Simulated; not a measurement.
All numbers below come from DFT PBE, scalar-relativistic, plane waves, PAW. All cells share a 420 eV cutoff and Γ-centred k meshes spaced about 0.3 Å⁻¹ or finer (0.25 for metals, 2π included). No spin polarisation.

Temperature and zero-point effects are left out.

Compare these two cells of TeSe₃, each relaxed at this level.

A. Space group P4/mmm (No. 123), tetragonal, a = 2.951 Å, c = 11.871 Å. Te has 4 Te at 2.95 Å and 2 Se at 3.26 Å; around Se on a site of symmetry 4mm lie 1 Se at 2.67 Å, 4 Se at 2.95 Å and 1 Te at 3.26 Å; around Se on a site of symmetry 4/mmm lie 2 Se at 2.67 Å and 4 Se at 2.95 Å.

B. Space group Cmmm (No. 65), orthorhombic, a = 5.848 Å, b = 8.286 Å, c = 4.142 Å. Te has 6 Se at 2.92–2.94 Å; around Se on a site of symmetry mmm lie 4 Se at 2.92 Å and 2 Te at 2.92 Å; Se on a site of symmetry m2m is surrounded by 4 Se at 2.92 Å and 2 Te at 2.94 Å.

Question: Which arrangement of the elements on these sites is preferred, and by what margin?

Answer: B is lower, by 66 meV/atom. The two share one framework of sites and differ in which element sits where. A has space group P4/mmm (No. 123), 25.9 Å³/atom and no gap on its mesh; B has space group Cmmm (No. 65), 25.1 Å³/atom and no gap. Counting Se atoms around Te (those within 1.25 times the shortest such distance or 1.15 times the sum of covalent radii; the shortest distance is added where it is long for a bond), A has Te 2 from 3.3 Å and B has Te 6. A holds Te–Te nets (shortest 2.95 Å); in B the shortest Te–Te distance is 4.14 Å. The denser one is the lower, and pressure would at first widen the difference. Even the lower one lies +0.13 eV/atom against the reference forms of the elements (uncorrected), so neither is stable at this level. Both come from trial cells of a structure search.

Spin–orbit coupling, which can matter for Te, is left out. B has imaginary phonons (to 68i cm⁻¹ on its k mesh, which matters in a metal), so it may be a saddle point. Other cells relaxed within their symmetry can be saddle points.

Wall times, where recorded: PBE cell relaxation (2 runs, 4 atoms), 2.7 to 3.7 min each on one thread; PBE phonon run, 18 min on 3 threads. They ran on Arm Neoverse V1. Launch command of the longest: `dft run input.yaml --threads 3 --pin off --max-ram 7680MiB --backend cpu --events-out ev --progress --plain --runs-dir out`. Each time covers all that its run computed. The hosts were shared with other jobs. The program was a development build.
